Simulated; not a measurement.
# Computed properties of Li3Bi

```yaml
crystal:
  lattice:
    - [0.00000, 3.36370, 3.36370]
    - [3.36370, 0.00000, 3.36370]
    - [3.36370, 3.36370, 0.00000]
  atoms:
    - { symbol: Bi, position: [0.00000, 0.00000, 0.00000] }
    - { symbol: Li, position: [0.50000, 0.50000, 0.50000] }
    - { symbol: Li, position: [0.25000, 0.25000, 0.25000] }
    - { symbol: Li, position: [0.75000, 0.75000, 0.75000] }
```

Atoms are numbered in the order listed.

The conventional cell has a = 6.727 Å, b = 6.727 Å, c = 6.727 Å, α = 90.00°, β = 90.00°, γ = 90.00°. Bi (atom 1) has 8 Li at 2.91 Å as nearest neighbours. Around Li (atom 2) lie 8 Li at 2.91 Å. Li (atom 3) has 4 Bi at 2.91 Å and 4 Li at 2.91 Å as nearest neighbours.

The structure comes from a relaxation in the same program, started in the D03 type, and has space group Fm-3m. Whether it is a known phase or the ground state wasn't checked.

No spin–orbit coupling, which matters for the heavy atoms here.

Levels of theory: DFT, PBE, all-electron LAPW, scalar-relativistic; DFT, PBE, PAW with the program's default frozen-core files, scalar-relativistic.

For LAPW: a Γ-centred 11×11×11 k mesh, Fermi–Dirac smearing of 0.08 eV, basis error target 1 meV/atom, no spin polarisation. PAW takes a cutoff of 420 eV at this cell. The runs share mesh, smearing and spin set-up. Values come from LAPW unless marked.

```json
{
 "Smallest direct gap on the path": "0.93 eV",
 "Pressure at this cell": "-0.04 GPa",
 "Volume per atom": "19.03 Å³"
}
```

Q: Löwdin charges (with 0.26 e of the cell spilling out of the atomic basis, so their sizes and signs hang on that basis): what does the calculation give?

A: Bi1 -1.42, Li2 0.56, Li3 0.56 e.

Q: Predict this quantity. Band gap.

A: 0.38 eV, indirect from the line K (0.375, 0.375, 0.75)–Γ to X (0.5, 0, 0.5) (so small a gap may close at points that the mesh and path miss).

Q: Give the computed value. Bader charges (from the PAW run).

A: Bi1 -2.51, Li2 +0.85, Li3 +0.83 e.

Of two timed runs behind this (inputs of 4 atoms), the shorter took 16 s of wall time and the longer 24 s, on one thread (processor not recorded). The program was a development build.
